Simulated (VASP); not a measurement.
Si3H3C, 14 atoms in the cell. The cell holds a slab with vacuum, 14 atoms: a = 3.840 Å, b = 3.840 Å, c = 23.635 Å, α = 90.00°, β = 90.00°, γ = 120.00°. The cell was built by a generator and needn't be a form met in nature.

| Quantity | Value |
| --- | --- |
| Program | VASP 6.6.1 |
| Task | phonons |
| Functional | LDA |
| Potentials or basis | VASP PAW LDA potentials, release 64 (Si, C, H) |
| Cutoff | 600 eV |
| k mesh | 6 × 6 × 1 |
| Occupations | fermi-dirac, width 0.05 eV |
| Spin | no spin polarisation |
| Further INCAR settings | ALGO = Normal; EDIFF = 1e-08; IBRION = 6; POTIM = 0.015; NSW = 1 |

Potentials or basis: VASP PAW LDA potentials, release 64 (Si, C, H).

Run with:

```bash
$ cat potpaw_LDA.64/Si/POTCAR potpaw_LDA.64/C/POTCAR potpaw_LDA.64/H/POTCAR > POTCAR
$ cp INCAR.step1 INCAR
$ mpirun -np 8 vasp_std > vasp.out
$ cp CONTCAR POSCAR
$ cp INCAR.step2 INCAR
$ mpirun -np 8 vasp_std > vasp.out
```

Hardware: 8 MPI ranks on AMD EPYC 9R45 96-Core Processor (Zen 5) (shared host).

Question: How long does it take, and how much memory?

Answer: It took 8.4 min on 8 MPI ranks on AMD EPYC 9R45 96-Core Processor (Zen 5), with other jobs on the host, peak memory 0.24 GiB a rank. Counts: scf iterations 348, k points 8, ion steps 18.
